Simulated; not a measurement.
**Structures of Te$_{2}$Se$_{3}$: which is lowest?**

Plane-wave DFT with scalar-relativistic PAW potentials, cutoff 420 eV, Γ-centred meshes chosen by cell and gap, Gaussian smearing with energies taken to zero width. Every cell was relaxed (cell and atoms) in a run of its own, within the symmetry of its start. Functional: PBE.

Relaxed structures (starts from databases or built by putting these elements on another compound's sites):
A. Pn-3m, 10 atoms in the computed cell, a = 6.813 Å; sites (symmetry × multiplicity) Te .-3m × 4, Se -42.m × 6; start: built
B. P-3m1, 5 atoms in the computed cell, a = 4.361 Å, c = 9.349 Å; sites (symmetry × multiplicity) Te 3m. × 2, Se -3m. × 1 + 3m. × 2; start: built

**Question.** Rank them by energy. Could pressure change the order?

**Answer.**
```tsv
structure	group	E − E(lowest) (meV/atom)	V (Å³/atom)	gap on mesh (eV)
B	P-3m1	0.0	30.79	0.00
A	Pn-3m	95	31.62	0.00
```

B is lowest, 95 meV/atom under A. The lowest is also the densest of these, so pressure wouldn't bring one of the others in at first order. Other structures may lie lower than all of these, and vibrations aren't counted.

Spin-orbit coupling is left out, which matters for the bands of heavy elements.

Cost: of two timed runs behind this (PBE cell relaxation; inputs of 5 to 10 atoms), the shorter took 78 s of wall time and the longer 90 s, on one thread of Intel Xeon 6975P-C (Granite Rapids). The hosts were shared, so the times are rough. The program was a development build.
